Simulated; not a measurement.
## Structure search for Ga3O4

These are results of DFT PBE, scalar-relativistic, plane waves, PAW, not measurements. Settings: cutoff 420 eV, Γ-centred meshes spaced at most about 0.3 Å⁻¹, and about 0.25 Å⁻¹ or finer for metals (2π included), Gaussian smearing. No spin polarisation.

Formation energies are uncorrected and refer to the elements' standard structures at the same level (O₂ as a molecule).

These are static total energies at zero pressure. Larger cells and other orderings weren't all tried, so the list isn't exhaustive. For metals, differences of a few meV/atom aren't resolved. No dispersion correction is applied, so the spacing and binding between layers, chains or molecules are poorly described (R-3m), and this can change margins and order among such cells. In R-3m, P-43m, C2/m an odd number of electrons in the primitive cell allows no gap without spin; a larger cell or a magnetic state could open one. A magnetic state wasn't ruled out in cells without spin, among them R-3m, Fd-3m, P-43m, C2/m.

Invented guesses were relaxed alike, and ends that match in structure were merged. ΔE counts from the first row. Coordination counts O atoms around Ga (those within 1.25 times the shortest such distance or 1.15 times the sum of covalent radii, 1.27 where that leaves under three; a plus sign parts nearer from farther groups; a slash parts the counts of unlike sites). The ends were matched against large subsets of the Crystallography Open Database and the Materials Project, so a missing match doesn't prove that a structure is unreported.

```csv
#,reached from,type and space group,atoms,Å³/atom,coordination,ΔE (meV/atom),gap on mesh (eV),in databases
1,a cell proposed by chemical analogy,R-3m (No. 166),7,13.4,Ga 4/6,0,0.00,no match
2,a cell proposed by chemical analogy,Fd-3m (No. 227),14,11.4,Ga 4/6,6,0.00,no match
3,Ge3As4 type (P-43m),P-43m (No. 215),7,13.6,Ga 4,35,0.00,no match
4,a cell proposed by chemical analogy,C2/m (No. 12),7,11.6,Ga 2+4/6,132,0.00,no match
```

The first two are tied within the noise. The first: Space group R-3m (No. 166), trigonal, a = 3.199 Å, c = 31.842 Å. Around Ga on a site of symmetry 3m lie 4 O at 1.91–1.98 Å; Ga on a site of symmetry -3m is surrounded by 6 O at 2.10 Å; O on its first site has 3 Ga at 1.91 Å; around O on its second site lie 1 Ga at 1.98 Å and 3 Ga at 2.10 Å. Its energy over the elements is −1.58 eV/atom. It lies below the elements, which doesn't yet make it stable against other compounds or structures. An observed structure of this formula, if there is one, may be missing.

```
CELL_PARAMETERS angstrom
1.59953 0.92349 10.61384
-1.59953 0.92349 10.61384
0.00000 -1.84697 10.61384
ATOMIC_POSITIONS crystal
Ga 0.23956 0.23956 0.23956
Ga 0.76044 0.76044 0.76044
Ga 0.00000 0.00000 0.00000
O 0.89036 0.89036 0.89036
O 0.30183 0.30183 0.30183
O 0.10964 0.10964 0.10964
O 0.69817 0.69817 0.69817
```

The second: Space group Fd-3m (No. 227), cubic, a = 8.612 Å. Around Ga on a site of symmetry -43m lie 4 O at 2.05 Å; Ga on a site of symmetry -3m has 6 O at 2.05 Å; around O lie 4 Ga at 2.05 Å. Counting O atoms around Ga, the first and the second both have Ga 4/6. Cells relaxed within their symmetry can be saddle points.
